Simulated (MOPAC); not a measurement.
## CdI2: one setting at a time in MOPAC

Simulated with MOPAC 23.2.5. This is a test of settings. The cell was built from a prototype and was relaxed with r2SCAN+rVV10 in plane waves (unnamed code). Not every such cell is a known phase. All runs are without spin polarisation.

It is trigonal, P-3m1 (No. 164); conventional cell a = 4.247 Å, c = 6.895 Å, 35.90 Å³ an atom. Cd is surrounded by 6 I at 2.99 Å; I is surrounded by 3 Cd at 2.99 Å.

The base run uses PM7 on a cluster of 54 atoms.

```
PM7 1SCF GRADIENTS AUX(PRECISION=6) THREADS=1
crystal as a cluster of 3x3x2 conventional cells

Cd 0.000000 1 0.000000 1 0.000000 1
I -0.000000 1 2.452012 1 1.719574 1
I 2.123504 1 1.226006 1 5.175451 1
Cd 0.000000 1 0.000000 1 6.895025 1
I -0.000000 1 2.452012 1 8.614599 1
I 2.123504 1 1.226006 1 12.070476 1
Cd -2.123504 1 3.678017 1 0.000000 1
I -2.123504 1 6.130029 1 1.719574 1
I -0.000000 1 4.904023 1 5.175451 1
Cd -2.123504 1 3.678017 1 6.895025 1
I -2.123504 1 6.130029 1 8.614599 1
I -0.000000 1 4.904023 1 12.070476 1
Cd -4.247009 1 7.356035 1 0.000000 1
I -4.247009 1 9.808047 1 1.719574 1
I -2.123504 1 8.582041 1 5.175451 1
Cd -4.247009 1 7.356035 1 6.895025 1
I -4.247009 1 9.808047 1 8.614599 1
I -2.123504 1 8.582041 1 12.070476 1
Cd 4.247009 1 0.000000 1 0.000000 1
I 4.247009 1 2.452012 1 1.719574 1
I 6.370513 1 1.226006 1 5.175451 1
Cd 4.247009 1 0.000000 1 6.895025 1
I 4.247009 1 2.452012 1 8.614599 1
[... 17 lines left out ...]
I 8.494017 1 2.452012 1 8.614599 1
I 10.617522 1 1.226006 1 12.070476 1
Cd 6.370513 1 3.678017 1 0.000000 1
I 6.370513 1 6.130029 1 1.719574 1
I 8.494017 1 4.904023 1 5.175451 1
Cd 6.370513 1 3.678017 1 6.895025 1
I 6.370513 1 6.130029 1 8.614599 1
I 8.494017 1 4.904023 1 12.070476 1
Cd 4.247009 1 7.356035 1 0.000000 1
I 4.247009 1 9.808047 1 1.719574 1
I 6.370513 1 8.582041 1 5.175451 1
Cd 4.247009 1 7.356035 1 6.895025 1
I 4.247009 1 9.808047 1 8.614599 1
I 6.370513 1 8.582041 1 12.070476 1
Tv 12.741026 1 0.000000 1 0.000000 1
Tv -6.370513 1 11.034052 1 0.000000 1
Tv 0.000000 1 0.000000 1 13.790050 1
```

Command: `mopac run.mop`. It took 7.9 s on 1 thread of Arm Neoverse V1, with other jobs on the host, peak memory 0.05 GiB.

It converged with a gap of 6.25 eV. MOPAC's gap is a Hartree-Fock orbital gap, usually far wider than a measured one, and its energy is the heat of formation.

Each further run moved one setting: CUTOFP (reach of the lattice sums in Å); method (Hamiltonian); SCFCRT (SCF criterion); cluster (size of the cluster in conventional cells). Changes are from the base run, which isn't itself converged in every setting; energies of another Hamiltonian, functional, basis or charge aren't compared.

```json
{"setting": "CUTOFP = 10", "how it ended": "converged", "gap change (eV)": "0.07", "energy change (meV/atom)": "-6.2", "time (s)": "5.2"}
{"setting": "method = PM6-D3H4", "how it ended": "converged", "gap change (eV)": "-1.88", "energy change (meV/atom)": "–", "time (s)": "5"}
{"setting": "method = MNDO", "how it ended": "refused", "gap change (eV)": "–", "energy change (meV/atom)": "–", "time (s)": "0.05"}
{"setting": "CUTOFP = 40", "how it ended": "converged", "gap change (eV)": "0.00", "energy change (meV/atom)": "0.0", "time (s)": "9.2"}
{"setting": "SCFCRT = 1e-2 (poor on purpose)", "how it ended": "converged", "gap change (eV)": "0.00", "energy change (meV/atom)": "0.2", "time (s)": "6.3"}
{"setting": "cluster = 1x1x1 (poor on purpose)", "how it ended": "refused", "gap change (eV)": "–", "energy change (meV/atom)": "–", "time (s)": "0.05"}
{"setting": "cluster = 4x4x3", "how it ended": "converged", "gap change (eV)": "-0.05", "energy change (meV/atom)": "-2.3", "time (s)": "71"}
```

With method = MNDO nothing was computed: the Hamiltonian has no parameters for an element here. CUTOFP = 40 changes nothing that matters here. SCFCRT = 1e-2 changes nothing that matters here. With cluster = 1x1x1 nothing was computed: the program stopped at its input check.

The end of the log, shortened, for method = MNDO:

```
    NO.       ATOM           X           Y           Z
 DATA ARE NOT AVAILABLE FOR ELEMENT NO. 48
  I: (MNDO): M.J.S.DEWAR, E.F. HEALY, J.J.P. STEWART, J.COMP.CHEM., 5,358,(1984)
          SOME ELEMENTS HAVE BEEN SPECIFIED FOR WHICH
          NO PARAMETERS ARE AVAILABLE.  CALCULATION STOPPED.
          Parameters for some elements are missing
           Empirical Formula: Cd18 I36  =    54 atoms
 *     Error and normal termination messages reported in this calculation     *
 * Parameters for some elements are missing                                   *
 * JOB ENDED NORMALLY                                                         *
 TOTAL JOB TIME:             0.00 SECONDS
 == MOPAC DONE ==
```

Spin-orbit coupling is left out, which matters wherever the heavy atoms make up the band edges.
